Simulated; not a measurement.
PbO-type ZrN

Method: PBE, scalar-relativistic; no spin polarisation; PAW, 420 eV, 10×10×8 k-mesh, Gaussian smearing of 0.05 eV; PAW files: the program's generated set soft_2.

```xyz
4
Lattice="3.8988 0.0000 0.0000 0.0000 3.8988 0.0000 0.0000 0.0000 4.8406" Properties=species:S:1:pos:R:3 pbc="T T T"
Zr    1.9494    0.0000    0.8399
Zr    0.0000    1.9494    4.0006
N     0.0000    0.0000    0.0000
N     1.9494    1.9494    0.0000
```

This is a trial structure; measured cells of the compound in the Crystallography Open Database are in space group Fm-3m (rock salt).

The cell is relaxed to zero pressure at this level.

Path: Γ–X–M–Γ–Z–R–A–Z | X–R | M–A, with Γ = (0.000, 0.000, 0.000), X = (0.000, 0.500, 0.000), M = (0.500, 0.500, 0.000), Z = (0.000, 0.000, 0.500), R = (0.000, 0.500, 0.500), A = (0.500, 0.500, 0.500) in reciprocal vectors of the calculation's cell.

Bands as a text map, energy in eV from the Fermi level (dashes), each leg drawn with the same width:
```
  4.86 |  ******        *  *  ***    * * **   *        *  ******           
  4.57 |*** *   *        *  **** ***  * * ****         **     *****        
  4.29 |   *  *  *    *   ***   *   ***  ** *            *         *       
  4.00 |  *         ** ******  *         *            **            *      
  3.71 | *** *    **       *  *        **    *        *              *     
  3.43 |** **           * *************              *  **            *    
  3.14 |* * *            *********** *  *     *      * **                  
  2.86 | *** *   **     ***    **   ************    ******      ***    *   
  2.57 |   ** * *  ***** * **    *****   **     *  **    *    **   ****    
  2.29 |    ****        *             ** **    * *** * ** ******       ****
  2.00 |  *  ** *                       ** **** *  ** *         ***      * 
  1.71 |         *        **           ** *    * ******                   *
  1.43 |   **             *            *        *  **                      
  1.14 |   *      *      ***                     *** * *                  *
  0.86 |           *     *            * *        ****                    **
  0.57 |  * *       *   *                *     **  *    *              **  
  0.29 | *           * *    *    *****    * ***     *    *            **   
  0.00 |*----*------*-**-----****---------**---------*----------******-----
 -0.29 |          ** ***                **            *        *   *       
 -0.57 |      *  *      **            **               *      *            
 -0.86 |        *         *        ***                  ** ***             
 -1.14 |   *****                  *                       *                
 -1.43 |  *                *    **                                         
 -1.71 | *               ** *  *                     **                    
 -2.00 |*               *  * **                     *                      
 -2.29 |               *    *          **              *                   
 -2.57 |**  **      ***      **********  *         *    **         **      
 -2.86 |  **  *    *   *             *         **       *            ***   
        Γ      X      M      Γ      Z      R      A      ZX       RM      A
```

Question: By these bands, is it a metal or an insulator, and if it has a gap, where are the band edges on this path?

Answer: A metal: bands cross the Fermi level.

A formal count (Zr⁴⁺, N³⁻) leaves 1 electron a formula unit beyond the anions' closed shells. It goes into the bands above the anion p states, which fits the metal found.

The PBE single point behind this (4 atoms in its input) took 39 s (wall time) on 2 threads of Intel Xeon Platinum 8488C (Sapphire Rapids), with a peak memory of 0.67 GiB. Command: `dft run input.yaml --threads 2 --pin off --max-ram 2662MiB --backend cpu --events-out ev --progress --plain --runs-dir out`. The host was shared, and the program was a development build.
